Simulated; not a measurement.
Input

```yaml
crystal:
  lattice:
    - [2.7740467412, 0.0, 0.0]
    - [-1.3870233706, 2.4023949491, 0.0]
    - [0.0, 0.0, 9.0600366567]
  atoms:
    - { symbol: Pt, position: [0.0, 0.0, 0.0], spin: 1.0 }
    - { symbol: Pt, position: [0.0, 0.0, 0.5], spin: 1.0 }
    - { symbol: Pt, position: [0.3333333333, 0.6666666667, 0.25], spin: 1.0 }
    - { symbol: Pt, position: [0.6666666667, 0.3333333333, 0.75], spin: 1.0 }
hamiltonian:
  xc: r2scan
  pseudopotentials:
    kind: paw
    paw:
      Pt: "pseudopotentials/Pt.paw"
basis:
  ecutwfc: 500
  fft_grid_basis: typed
kpoints:
  mp_grid: { grid: [13, 13, 4], shift: [0, 0, 0] }
magnetization:
  spin_polarized: true
scf:
  occupations: { method: fermi_dirac, width: 0.05 }
relax:
  max_steps: 60
  f_tol: 0.01
  cell: {}
```

and its output:

```
Engine: dft, x86_64-unknown-linux-gnu
Pseudopotentials: kind: paw
Pseudopotential: Pt, paw, valence charge 18, recommended cutoff 500 eV (meta_gga) 
Functional definition: r2SCAN
  parameter k0 = 0.174
  parameter k1 = 0.065
  parameter a1 = 4.9479
  exchange = r2scan_x(k0 = k0, k1 = k1, a1 = a1)
  correlation = r2scan_c
Crystal: 4 atoms, lattice volume = 60.379 Å³
Basis set: ecut = 500 eV, 1533 PW (Γ), exchange–correlation on 96×96×288 points (64 copies of the dense FFT grid, shifted against one another)
Bands: 46, of which v1, the nominal top of the filled ones, is band 36 counted from 1 (35 counted from 0)
Symmetry: 24 space group operations
Space group: P63/mmc (ITA 194), of the structure as read, at distance tolerance 3.9e-5 Å
Magnetic group: BNS 194.263 (UNI 1493), of the structure as read, at distance tolerance 3.9e-5 Å
k-points: 63 of 676
Non-local potential: Pt, projectors of the file, l = 0: 3, l = 1: 2, l = 2: 2, l = 3: 1
PAW form: soft (Blöchl's): semilocal exchange-correlation on the pseudo side does not see the compensation charge
PAW frozen core: Pt, regenerated for the run's functional (the file was generated under x = pbe(κ = 0.804, μ = 0.2195149727645171), c = pbe(β = 0.06672455060314922))
PAW one-centre angular grid: Pt, 590 points (default); XC on 160 Gauss nodes
Initial density: superposition of atomic densities (chi_scale 0.1, normalization cell)
Starting moments: Σ|m| = 4 μB on 4 of 4 sites
Initial wavefunctions: pseudopotential atomic-orbital guess
Functional: x = r2scan, c = r2scan; τ floored in thin density (d = 2e-4 eV/Å³)
iter 1 solved again at ethr=2.70e-3 eV; its pass at ethr=3.10e-3 eV (dr2=1.94e0 eV) is discarded
SCF iter   1: F=—  HF=-50147.369322 eV  |F-HF|=—  |Δ(HF+E_count)|=         —  Δρ=3.87e-2 (↑3.87e-2 ↓3.28e-2)  dr2=2.59e0  dr2_τ=3.31e-2  dr2_m=1.05e-1  M=2.509 μB ∫|m|=2.577 μB  β_m=0.80  ethr=2.70e-3  ⟨swp⟩=2.0  Hψ=30645  notcnv=0
Mixer restart at iter 1: flushing history
spin=Collinear: Kerker preconditioning applied to the charge; magnetization (m = ρ↑ − ρ↓) channel mixes plain (no charge-response kernel on spin).
SCF iter   2: F=—  HF=-50146.546829 eV  |F-HF|=—  |Δ(HF+E_count)|=   8.22e-1  Δρ=2.04e-2 (↑1.93e-2 ↓2.04e-2)  dr2=7.85e-1  dr2_τ=2.39e-2  dr2_m=9.21e-3  M=2.401 μB ∫|m|=2.546 μB  β_m=1.00  ethr=2.70e-3  ⟨swp⟩=2.0  Hψ=9475  notcnv=0  κ⁻¹=1.0e0(r=1)
...
the starting moments were not kept: the SCF closed with an absolute magnetisation of 4.8e-6 μB, where they sum to 4 μB in size (4 sites). That is at most 0.1 of that sum. Measured as dr2_m measures the in/out step, that magnetisation stands 3.1e-12 eV from none, at or under the dr2_threshold of 4.0e-11 eV: it is no larger than a step whose dr2_m would equal this threshold.
SCF 9 converged in 12 iterations: F = -50147.029524 eV  dr2 = 1.33e-11
relax step   9: F+E_penalty+E_count = -50147.02952394 eV  Δ(F+E_penalty+E_count) = -5.087e-4 eV  max|allowed force component| = 1.295e-16 eV/Å  Δτ_max = 0.0000 Å  P = +0.015 GPa  Ω = 61.382 Å³  stress off target by 1.72e-2 GPa  SCF on the basis re-selected at this cell (its energy is not comparable with the rows above)  (12 SCF iters)
basis re-selected at this cell: Δ(F+E_penalty+E_count) = -5.087e-4 eV, ΔP = +0.006 GPa vs the last step (what re-selecting the basis moved, of the pressure what is left beyond the Pulay correction that the steps carried, after the strain that the cell walked since its last selection, with what the two solves' SCF thresholds leave and, on support functions, any second-order correction that the steps lacked; it is no measure of the basis error at this ecutwfc). This SCF's stress stands 1.72e-2 GPa from its target on what of the cell is left free (relax.cell.stress_tol is 5.00e-2 GPa) and its largest allowed force component is 1.30e-16 eV/Å (relax.f_tol is 1.00e-2 eV/Å): within both
SCF converged after 12 iterations
Stability not checked: this state was not tested for a lower state beside it, because the mixer in use, unlike msr1, does not test its closes by its own steps (another_mixer; see scf.mixing.algorithm and scf.lower_state_search)
Magnetization: 0.0000 μB (36.0000 up, 36.0000 down)
Absolute magnetization: 0.0000 μB (∫|ρ↑−ρ↓|, with the PAW one-centre terms)
Spin contamination: 0.0000 ħ² per cell (⟨S²⟩ above its minimum at these occupations)
Per-site moments (μB) at R_I (Å): [(1.2153331312047057e-6, 1.1369636640224103), (1.2153331312463649e-6, 1.1369636640224103), (1.0985589808420992e-6, 1.1369636640224103), (1.0985589806144587e-6, 1.1369636640224103)]
Free energy (F): -50147.029524 eV
Harris-Foulkes:  -50147.029524 eV  (|F-HF|=2.18e-11)
Internal energy: -50146.971547 eV  (E = F + TS)
E sigma→0 (E₀):  -50147.000535 eV
Entropy (-TS):   -0.057977 eV (-14.494 meV/atom)
Fermi energy:    22.603115 eV
--- Per-component energies (eV) ---
  E_band       = -620.262059
  E_kinetic    = 2551.533533
  E_local      = -5959.820146  (includes V_loc(G=0)·N_el)
  E_nonlocal   = 808.344283
  E_hartree    = 2217.207910
  E_xc         = -1000.613240
  E_vxc        = -1350.327791  (∫ρ·V_xc dr)
  E_paw        = -37919.564600  (= ΣΔE_a)
  E_vpaw       = -1190.669316  (= ΣTr[D̂ρ^β])
  E_aug_tail   = 0.000616  (compensation charges beyond the density's cutoff)
  E_vtau       = 86.261120  (kinetic-family band-sum trace: ∫τ·v_τ [+ j·A + Jᵃ·Aᵃ] dr)
  E_ewald      = -10843.133924
  E_core_change = -0.925978  (= ΣΔE_core)
  E_smearing   = -0.057977  (= −TS)
  E_closure    = 0.000000  (closes the sum)
  Σ components = -50147.029524   (vs F -50147.029524, Δ=0.00e0)
--- Forces (eV/Å), atoms counted from 1 ---
  atom   1  Pt     0.00000000     0.00000000     0.00000000
  atom   2  Pt     0.00000000     0.00000000     0.00000000
  atom   3  Pt    -0.00000000    -0.00000000    -0.00000000
  atom   4  Pt     0.00000000     0.00000000     0.00000000
  max |Σ_I F_I| component: 9.25e-18 eV/Å
--- Stress (GPa, compression-positive) ---
        0.017196       0.000000      -0.000000
       -0.000000       0.017196       0.000000
       -0.000000       0.000000       0.011070
  P = ⅓ Tr σ = 0.0152 GPa (0.152 kbar)
--- Relaxed structure (8 steps of the walk, 6 accepted, 1 SCFs on fresh bases) ---
  F+E_penalty+E_count = -50147.02952394 eV   max|allowed force component| = 1.295e-16 eV/Å   (the final SCF, on the basis selected at the relaxed cell)
  cell:  # Å, volume = 61.3815 Å³
    - [2.7562755491452373, 0.0, 0.0]
    - [-1.3781377745726187, 2.3870046453896796, 0.0]
    - [0.0, 0.0, 9.329575580545683]
  atoms:
    - { symbol: Pt, position: [-8.505686646134202e-34, 3.5490635547014398e-34, 0.0] }
    - { symbol: Pt, position: [-8.321970415067305e-34, 3.9164960168352355e-34, 0.5] }
    - { symbol: Pt, position: [0.3333333333333333, 0.6666666666666667, 0.25] }
    - { symbol: Pt, position: [0.6666666666666666, 0.3333333333333333, 0.75] }
```

A run of the r2SCAN relaxation behind this (4 atoms in its input) took 14 min of wall time on 2 threads of Arm Neoverse V2, with a peak memory of 1.4 GiB. Launch command: `dft run input.yaml --threads 2 --pin off --max-ram 6144MiB --backend cpu --events-out ev --progress --plain --runs-dir out`. The host was shared, and the program was a development build.
